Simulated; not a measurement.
Runs of the program on PtRh. It takes space group Fm-3m (No. 225, cubic). The conventional cell has a = 4.870 Å, b = 4.870 Å, c = 4.870 Å, α = 90.00°, β = 90.00°, γ = 90.00°. Around Rh (site symmetry m-3m) lie 6 Pt at 2.43 Å. Pt (site symmetry m-3m) is surrounded by 6 Rh at 2.43 Å. The cell was built by a generator and needn't be a form met in nature.

| level | gap on the mesh (eV) | pressure (GPa) | relaxed volume (Å³/atom) |
| --- | --- | --- | --- |
| PBEsol | none | 0.0 | (a) |
| BLYP | none | 0.0 | 18.25 |
| revPBE | none | 0.0 | 17.51 |
| RPBE | none | 0.0 | (b) |
| LDA | none | 0.0 | 16.16 |

Alike in all rows: task relaxation of cell and atoms; potentials or basis built-in PAW; no spin polarisation; cell relaxed; k mesh 9 × 9 × 9; cutoff (eV) 420; smearing fermi-dirac 0.05 eV.

Problem. Fill in the values left out.

Solution. (a) 16.53; (b) 17.62.

Caveats: the plane-wave basis is chosen anew once the cell has moved, so the energies of steps on either side of that aren't comparable; the PAW data sets come from PBE, with cores solved anew for the run's functional, which leaves a small shift of forces and pressure; the volume moved by over 15 % (some runs).

A k mesh can miss the band edges, and the runs leave out spin-orbit coupling on Pt, Rh.

A gap of «none» marks a metal or a gap under the smearing width.

Wall time of the runs with 2 atoms in the input: LDA cell relaxation, 3.9 s; PBEsol cell relaxation, 5.8 s; revPBE cell relaxation, 7 s; RPBE cell relaxation, 7.1 s; BLYP cell relaxation, 7.7 s. They ran on 2 threads of Arm Neoverse V1. This isn't a like-for-like benchmark. The hosts were shared with other jobs. The program was a development build.
